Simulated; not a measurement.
# CdSe and its competing phases

All numbers below come from DFT PBE, scalar-relativistic, plane waves, PAW. All cells share a 420 eV cutoff and Γ-centred k meshes spaced at most about 0.3 Å⁻¹ (about 0.25 or finer for metals, 2π included). No spin polarisation.

Formation energies are uncorrected and refer to the elements' standard structures at the same level.

All energies are static (0 K, no zero-point motion). The reference form of Se is held partly by dispersion forces, which this level lacks.

The competitors are the elements and 2 reference phases of this chemical system (from databases or known types: CdSe, CdSe2), relaxed at the same level; other known phases may be missing.

The candidate was reached from: random cell.

```cif
data_structure
_symmetry_space_group_name_H-M 'P 1'
_symmetry_Int_Tables_number 1
_cell_length_a 4.0568
_cell_length_b 4.0568
_cell_length_c 4.0568
_cell_angle_alpha 60.000
_cell_angle_beta 60.000
_cell_angle_gamma 60.000
_cell_volume 47.21
loop_
_atom_site_label
_atom_site_type_symbol
_atom_site_fract_x
_atom_site_fract_y
_atom_site_fract_z
_atom_site_occupancy
Cd1 Cd 0.50000 0.50000 0.50000 1
Se1 Se 0.00000 0.00000 0.00000 1
```

Task: Where does it stand against these competitors?

Result: Not the lowest form: another structure of the same formula lies lower. Its formation energy is -0.485 eV/atom. The lowest competing phase at this composition is this:

| phase | space group | source | share of atoms | ΔE_f (eV/atom) |
| --- | --- | --- | --- | --- |
| CdSe | F-43m (No. 216) | Materials Project | 1.0000 | -0.633 |

The candidate lies 148 meV/atom above this phase (147 meV/atom from unrounded values). The same end was reached from a Materials Project cell. It is metastable at best. Whether it is a true minimum wasn't tested by phonons. The Crystallography Open Database lists this formula in another space group (No. 186). It has the rock salt type.
